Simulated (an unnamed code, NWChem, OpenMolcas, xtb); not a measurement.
# A small benchmark: dipole moment

10 molecules with oxygen; the dipole moment in D, computed less measured. Shapes, held fixed at every level: PBE0-D4/def2-TZVP. No vibrational averaging. Dipoles are compared by magnitude; molecules under 1 D, whose direction can flip, are left out. Programs: NWChem 7.3.0, OpenMolcas 26.06, xtb 6.7.1. Measured values: NIST CCCBDB.

Levels: A = GFN2-xTB; B = HF/def2-SVP; C = B3LYP/6-31G* (spherical functions); D = PBE0/def2-SVP.

| molecule | measured | A | B | C | D |
| --- | --- | --- | --- | --- | --- |
| H2O (SMILES O) | 1.85 | +0.41 | +0.28 | +0.22 | +0.15 |
| H2CO (formaldehyde) | 2.33 | +0.02 | +0.40 | -0.19 | -0.14 |
| CHFO (formyl fluoride) | 2.02 | +0.04 | +0.44 | -0.05 | -0.01 |
| C2H2O (ethenone) | 1.42 | +0.47 | +0.26 | -0.02 | -0.07 |
| SCl2O2 (sulfuryl chloride) | 1.81 | -0.77 | +0.48 | -0.33 | -0.18 |
| C2H4O (oxirane) | 1.89 | +0.34 | +0.47 | +0.01 | +0.04 |
| C3H3NO (oxazole) | 1.50 | +0.20 | +0.02 | +0.05 | +0.05 |
| C3H6O (oxetane) | 1.94 | +0.20 | +0.36 | 0.00 | +0.03 |
| C3H6O (acetone) | 2.88 | +0.56 | +0.40 | -0.09 | -0.01 |
| C3H6O (propylene oxide) | 2.01 | +0.31 | +0.37 | -0.08 | -0.04 |

(1) Sum up the errors.

Answers

(1) 
| level | kind | mean error | mean absolute error | worst case |
| --- | --- | --- | --- | --- |
| GFN2-xTB | semi-empirical | +0.178 | 0.332 | SCl2O2 |
| HF/def2-SVP | Hartree–Fock | +0.348 | 0.348 | SCl2O2 |
| B3LYP/6-31G* (spherical functions) | global hybrid | -0.048 | 0.104 | SCl2O2 |
| PBE0/def2-SVP | global hybrid | -0.018 | 0.072 | SCl2O2 |

On this set PBE0/def2-SVP has the smallest mean absolute error and HF/def2-SVP the largest. GFN2-xTB is too high in 9 of 10; HF/def2-SVP is too high in 10 of 10. The levels differ in basis as well as in method. The smallest two are near a tie. The largest two are near a tie. The set is small.

Cost: PBE0-D4/def2-TZVP vibrational analysis in the unnamed code (9 runs, 3 to 10 atoms), 0.8 s to 3.2 min each on 2 to 4 threads. Each time covers all that its run computed. Some hosts were shared, and one program was a development build of the unnamed code.
